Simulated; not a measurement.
Free-standing sheet of TaSeS (a trial structure of the 1H type), relaxed with PBE+D3(BJ):

```
Ta S Se
1.0
     3.37485    0.00000    0.00000
    -1.68742    2.92270    0.00000
     0.00000    0.00000   32.00000
Ta S Se
1 1 1
Cartesian
  0.0000 0.0000 16.0718
  0.0000 1.9485 17.5846
  0.0000 1.9485 14.3436
```

Theory: DFT PBE+D3(BJ), scalar-relativistic, plane waves, PAW. Cutoff 420 eV; k points 15×15×1 on the computed 3-atom cell (Γ-centred); Gaussian smearing, width 0.10 eV; no spin polarisation. The sheet is isolated along c (Coulomb cut-off).

* Band gap on the sampled k points: none (metal)
* Work function: 5.70 eV (top face), 5.44 eV (bottom face)

(1) What does PBE+D3(BJ) with spin-orbit coupling give at the same atoms (15×15×1 mesh, 420 eV)?

## Answers

(1) Band gap on the sampled k points none (metal or semimetal); work function 5.68 eV (top face), 5.40 eV (bottom face).

Wall times with 3 atoms in the input: PBE+D3(BJ) cell relaxation, 77 s; PBE+D3(BJ) single point with spin-orbit coupling, 3.1 min. They ran on one thread (processor not recorded). Each time covers all that its run computed. The program was a development build.
